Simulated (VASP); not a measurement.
# CaSe in VASP: one cell, several levels of theory

Zincblende CaSe, under +4.5 % biaxial strain in the (111) plane, free along [111] is computed at one geometry. Runs: PBE, r2SCAN. The results are then set beside those of the unnamed code for the same cell. This is a trial cell built on a prototype, not taken from a measured structure, and it needn't be the compound's ground state.

Program: VASP 6.6.1. PAW datasets, plane waves. The structure was generated, not taken from experiment, and needn't be the ground state; spin polarisation is off.

## 1. Starting point

The cell comes from an earlier relaxation with r2SCAN in another program, then strained, with the atoms relaxed again.

It is trigonal, R3m (No. 160); conventional cell a = 4.847 Å, c = 10.717 Å, 36.34 Å³ an atom. Ca has 4 Se at 2.85–2.89 Å; Se has 4 Ca at 2.85–2.89 Å.

The structure in full:

Space group R3m:H (No. 160). a = 4.847 Å, b = 4.847 Å, c = 10.717 Å, α = 90.00°, β = 90.00°, γ = 120.00°
| atom | site | symmetry | x | y | z |
| --- | --- | --- | --- | --- | --- |
| Ca | 3a | 3m | 0.3333 | 0.6667 | 0.6588 |
| Se | 3a | 3m | 0.3333 | 0.6667 | 0.9245 |

## 2. Single point with PBE

The input, INCAR:

```
ENCUT = 520.000000
SIGMA = 0.020000
EDIFF = 1.00e-07
GGA = PE
PREC = Accurate
IBRION = -1
ISIF = 2
ISMEAR = -1
NBANDS = 15
NELM = 120
NSW = 0
LASPH = .TRUE.
LCHARG = .FALSE.
LWAVE = .FALSE.
LREAL = .FALSE.
```

The input, KPOINTS:

```
KPOINTS created by Atomic Simulation Environment
0
Gamma
6 6 6
0 0 0
```

The input, KPOINTS_OPT:

```
special points
7
Reciprocal
0.0000000000 0.0000000000 0.0000000000 1
-0.5000000000 -0.5000000000 0.0000000000 1
-0.3750000000 -0.3750000000 0.2500000000 1
-0.3750000000 0.0000000000 0.3750000000 1
0.0000000000 0.0000000000 0.5000000000 1
-0.5000000000 -0.2500000000 0.2500000000 1
-0.2625000000 0.0000000000 0.2625000000 1
```

The input, POSCAR:

```
Ca Se
 1.0000000000000000
    -0.2225753366000000    3.2048942523999999    3.2048942523999999
     3.2048942523999999   -0.2225753366000000    3.2048942523999999
     3.2048942523999999    3.2048942523999999   -0.2225753366000000
 Ca  Se
   1   1
Cartesian
 -0.0487400218221990 -0.0487400218221989 -0.0487400218221990
  1.5955433138721988  1.5955433138721988  1.5955433138721988
```

The run uses the recommended PBE PAW datasets (16 valence electrons a neutral cell).

Run with:

```console
$ mpirun -np 1 vasp_std
```

Standard output, without the iteration lines:

```text
POSCAR found type information on POSCAR CaSe
 POSCAR found :  2 types and       2 ions
 LDA part: xc-table for (Slater+PW92), standard interpolation
 POSCAR, INCAR and KPOINTS ok, starting setup
 FFT: planning ... GRIDC
 FFT: planning ... GRID_SOFT
 FFT: planning ... GRID
 WAVECAR not read
 entering main loop
 Start KPOINTS_OPT (optional k-point list driver)
k-point batch [1-7\7]
```

OSZICAR:

```text
N       E                     dE             d eps       ncg     rms          rms(c)
DAV:   1     0.104860084121E+03    0.10486E+03   -0.69399E+03   960   0.926E+02
DAV:   2    -0.372133365351E+01   -0.10858E+03   -0.10243E+03  1191   0.234E+02
DAV:   3    -0.902115187968E+01   -0.52998E+01   -0.52548E+01  1424   0.479E+01
DAV:   4    -0.937486521012E+01   -0.35371E+00   -0.35349E+00  1370   0.994E+00
DAV:   5    -0.937725892666E+01   -0.23937E-02   -0.23936E-02  1327   0.106E+00    0.440E+00
DAV:   6    -0.896747972137E+01    0.40978E+00   -0.54901E-01  1093   0.323E+00    0.251E+00
DAV:   7    -0.892580374200E+01    0.41676E-01   -0.21870E-01  1282   0.244E+00    0.104E+00
DAV:   8    -0.893871884703E+01   -0.12915E-01   -0.29378E-02  1108   0.130E+00    0.212E-01
DAV:   9    -0.893890430001E+01   -0.18545E-03   -0.23142E-03  1303   0.400E-01    0.113E-01
DAV:  10    -0.893991730043E+01   -0.10130E-02   -0.86190E-04  1051   0.163E-01    0.323E-02
DAV:  11    -0.894007517582E+01   -0.15788E-03   -0.24677E-04  1310   0.854E-02    0.130E-02
DAV:  12    -0.894007838815E+01   -0.32123E-05   -0.21748E-05  1086   0.216E-02    0.448E-03
DAV:  13    -0.894008147929E+01   -0.30911E-05   -0.47109E-06  1289   0.112E-02    0.294E-03
DAV:  14    -0.894008164486E+01   -0.16556E-06   -0.30068E-07  1176   0.307E-03    0.116E-03
DAV:  15    -0.894008166892E+01   -0.24063E-07   -0.11679E-07  1199   0.174E-03
   1 F= -.89400817E+01 E0= -.89400817E+01  d E =-.412697E-10
       N       E                     dE             ncg
DAV:   1     0.347176372767E+02   -0.34937E+04      210
DAV:   2    -0.713891808639E+03   -0.74861E+03      259
DAV:   3    -0.747532722305E+03   -0.33641E+02      294
DAV:   4    -0.750520028215E+03   -0.29873E+01      316
DAV:   5    -0.750546001704E+03   -0.25973E-01      301
DAV:   6    -0.750546701630E+03   -0.69993E-03      279
DAV:   7    -0.750546705742E+03   -0.41121E-05      309
DAV:   8    -0.750546705836E+03   -0.93782E-07      259
```

The lines after F= are the extra pass for the points of KPOINTS_OPT, at fixed density; their E is not a total energy.

Parts of OUTCAR:

```text
k-points           NKPTS =     32   k-points in BZ     NKDIM =     32   number of bands    NBANDS=     15

   NELECT =      16.0000    total number of electrons

   dimension x,y,z NGX =    36 NGY =   36 NGZ =   36
   dimension x,y,z NGXF=    72 NGYF=   72 NGZF=   72

  energy-cutoff  :      520.00
  volume of cell :       72.68
      direct lattice vectors                 reciprocal lattice vectors
    -0.222575337  3.204894252  3.204894252    -0.140632402  0.151128028  0.151128028
     3.204894252 -0.222575337  3.204894252     0.151128028 -0.140632402  0.151128028
     3.204894252  3.204894252 -0.222575337     0.151128028  0.151128028 -0.140632402

 k-points in reciprocal lattice and weights: KPOINTS created by Atomic Simulation Env
   0.00000000  0.00000000  0.00000000       0.005
   0.16666667  0.00000000  0.00000000       0.028
   0.33333333  0.00000000 -0.00000000       0.028
   0.50000000  0.00000000  0.00000000       0.014
   0.16666667  0.16666667  0.00000000       0.028
   0.33333333  0.16666667  0.00000000       0.056
   0.50000000  0.16666667  0.00000000       0.056
  -0.33333333  0.16666667  0.00000000       0.056
[... 24 more k-points ...]

 E-fermi :   0.1947

 k-point     1 :       0.0000    0.0000    0.0000
  band No.  band energies     occupation
      1     -39.6335      2.00000
      2     -20.6499      2.00000
      3     -20.6355      2.00000
      4     -20.6355      2.00000
      5     -10.6848      2.00000
      6      -0.5635      2.00000
      7      -0.5635      2.00000
      8      -0.2050      2.00000
      9       2.6552      0.00000
     10       4.8731      0.00000
     11       4.8731      0.00000
     12       6.4708      0.00000
     13       6.8885      0.00000
     14       6.8885      0.00000
     15       8.0277      0.00000

 k-point     2 :       0.1667    0.0000    0.0000
  band No.  band energies     occupation
      1     -39.6331      2.00000
      2     -20.6541      2.00000
      3     -20.6416      2.00000
      4     -20.6362      2.00000
      5     -10.6281      2.00000
      6      -0.9218      2.00000
      7      -0.5153      2.00000
      8      -0.2391      2.00000
      9       3.3798      0.00000
     10       4.7072      0.00000
     11       4.8384      0.00000
     12       6.1652      0.00000
     13       6.6137      0.00000
     14       6.7121      0.00000
     15       7.7819      0.00000

 k-point     3 :       0.3333    0.0000   -0.0000
  band No.  band energies     occupation
      1     -39.6325      2.00000
      2     -20.6690      2.00000
      3     -20.6473      2.00000
      4     -20.6376      2.00000
      5     -10.5130      2.00000
      6      -1.4440      2.00000
      7      -0.4197      2.00000
      8      -0.2516      2.00000
      9       4.4206      0.00000
     10       4.5645      0.00000
     11       4.9838      0.00000
     12       5.4490      0.00000
     13       5.9832      0.00000
     14       6.4585      0.00000
     15       7.6032      0.00000

 k-point     4 :       0.5000    0.0000    0.0000
  band No.  band energies     occupation
      1     -39.6321      2.00000
      2     -20.6777      2.00000
      3     -20.6489      2.00000
      4     -20.6383      2.00000
      5     -10.4545      2.00000
      6      -1.6450      2.00000
      7      -0.3726      2.00000
      8      -0.2565      2.00000
      9       4.4788      0.00000
     10       4.6060      0.00000
     11       5.2047      0.00000
     12       5.5106      0.00000
     13       5.5953      0.00000
     14       6.0000      0.00000
     15       8.0899      0.00000

 k-point     5 :       0.1667    0.1667    0.0000
  band No.  band energies     occupation
      1     -39.6330      2.00000
      2     -20.6575      2.00000
      3     -20.6404      2.00000
      4     -20.6387      2.00000
      5     -10.6058      2.00000
      6      -0.9276      2.00000
      7      -0.5744      2.00000
      8      -0.3106      2.00000
      9       3.6327      0.00000
     10       4.4197      0.00000
     11       5.0318      0.00000
     12       6.1903      0.00000
     13       6.4727      0.00000
     14       6.6652      0.00000
     15       8.0228      0.00000

 k-point     6 :       0.3333    0.1667    0.0000
  band No.  band energies     occupation
      1     -39.6324      2.00000
      2     -20.6689      2.00000
      3     -20.6463      2.00000
      4     -20.6403      2.00000
      5     -10.5086      2.00000
      6      -1.3235      2.00000
      7      -0.5503      2.00000
      8      -0.3009      2.00000
      9       3.9793      0.00000
     10       4.7253      0.00000
     11       5.1868      0.00000
     12       5.5517      0.00000
     13       6.1724      0.00000
     14       6.4088      0.00000
     15       7.8906      0.00000

 k-point     7 :       0.5000    0.1667    0.0000
  band No.  band energies     occupation
      1     -39.6319      2.00000
      2     -20.6774      2.00000
      3     -20.6505      2.00000
      4     -20.6418      2.00000
      5     -10.4332      2.00000
      6      -1.5177      2.00000
      7      -0.5974      2.00000
      8      -0.2805      2.00000
      9       3.9709      0.00000
     10       4.5643      0.00000
     11       5.2966      0.00000
     12       5.8195      0.00000
     13       6.0243      0.00000
     14       6.1040      0.00000
     15       8.1761      0.00000

 k-point     8 :      -0.3333    0.1667    0.0000
  band No.  band energies     occupation
      1     -39.6321      2.00000
      2     -20.6715      2.00000
      3     -20.6522      2.00000
      4     -20.6412      2.00000
      5     -10.4564      2.00000
      6      -1.4192      2.00000
      7      -0.6472      2.00000
      8      -0.2695      2.00000
      9       4.1584      0.00000
     10       4.5952      0.00000
     11       4.9486      0.00000
     12       5.7656      0.00000
     13       5.9125      0.00000
     14       6.5816      0.00000
     15       7.9638      0.00000

 k-point     9 :      -0.1667    0.1667    0.0000
  band No.  band energies     occupation
      1     -39.6327      2.00000
      2     -20.6582      2.00000
      3     -20.6492      2.00000
      4     -20.6388      2.00000
      5     -10.5542      2.00000
      6      -1.1684      2.00000
      7      -0.5724      2.00000
      8      -0.2601      2.00000
      9       4.1605      0.00000
     10       4.5890      0.00000
     11       4.8113      0.00000
     12       5.4881      0.00000
     13       6.2371      0.00000
     14       6.8449      0.00000
     15       8.0667      0.00000

 k-point    10 :       0.3333    0.3333    0.0000
  band No.  band energies     occupation
      1     -39.6319      2.00000
      2     -20.6760      2.00000
      3     -20.6468      2.00000
      4     -20.6452      2.00000
      5     -10.4470      2.00000
      6      -1.4353      2.00000
      7      -0.5865      2.00000
      8      -0.3109      2.00000
      9       3.4642      0.00000
     10       4.9786      0.00000
     11       5.3812      0.00000
     12       5.7523      0.00000
     13       5.8452      0.00000
     14       6.2774      0.00000
     15       8.2293      0.00000

 k-point    11 :       0.5000    0.3333   -0.0000
  band No.  band energies     occupation
      1     -39.6316      2.00000
      2     -20.6814      2.00000
      3     -20.6509      2.00000
      4     -20.6466      2.00000
      5     -10.3896      2.00000
      6      -1.4729      2.00000
      7      -0.7298      2.00000
      8      -0.2907      2.00000
      9       3.3321      0.00000
     10       4.5526      0.00000
     11       5.4005      0.00000
     12       5.7311      0.00000
     13       5.9754      0.00000
     14       7.0188      0.00000
     15       8.2528      0.00000

 k-point    12 :      -0.3333    0.3333    0.0000
  band No.  band energies     occupation
      1     -39.6317      2.00000
      2     -20.6771      2.00000
      3     -20.6553      2.00000
      4     -20.6451      2.00000
      5     -10.3947      2.00000
      6      -1.1923      2.00000
      7      -1.0765      2.00000
      8      -0.2722      2.00000
      9       3.5451      0.00000
     10       4.5512      0.00000
     11       5.0564      0.00000
     12       5.8811      0.00000
     13       6.2409      0.00000
     14       7.3151      0.00000
     15       7.8679      0.00000

[... the tables of k-points 13 to 32 left out ...]

  Total       -0.3322760     -0.3322760     -0.3322760      0.2615871      0.2615871      0.2615871
  in kB       -7.3243190     -7.3243190     -7.3243190      5.7661313      5.7661313      5.7661313
  external PRESSURE =      -7.3243190 kB  Pullay stress =       0.0000000 kB

 POSITION                                       TOTAL-FORCE (eV/Angst)
 -----------------------------------------------------------------------------------
      6.13847      6.13847      6.13847         0.000057      0.000057      0.000057
      1.59554      1.59554      1.59554        -0.000057     -0.000057     -0.000057
 -----------------------------------------------------------------------------------
    total drift:                                0.000119      0.000119      0.000119

  FREE ENERGIE OF THE ION-ELECTRON SYSTEM (eV)
  ---------------------------------------------------
  free  energy   TOTEN  =        -8.9400816689 eV

  energy  without entropy=       -8.9400816689  energy(sigma->0) =       -8.94008167
```

Hardware: 1 MPI rank of Intel Xeon Platinum 8488C, shared host.

The levels at the points of KPOINTS_OPT are read from vasprun.xml.

Band energies at the special points (eV, zero at the top of v, the last band that the electrons fill by count):

```
point    v−1      v     c   c+1
    Γ  -0.36   0.00  2.86  5.08
    X  -0.38  -0.09  3.33  4.70
    U  -0.59  -0.33  3.64  4.85
    K  -0.73  -0.07  3.56  4.71
    L  -0.17  -0.05  4.68  4.81
    W  -0.84  -0.29  3.55  4.70
```

PBE gives a direct gap of 2.86 eV at Γ. The pressure is -0.73 GPa; the forces vanish within 0.01 eV/Å.

[end of part 1 of 2]

Wall-clock times with 2 atoms in the input: PBE single point, 62 s; r2SCAN single point, 3.3 min. They ran on one MPI rank of Intel Xeon Platinum 8488C. Each time covers all that its run computed. The machines were shared, so the times are rough.
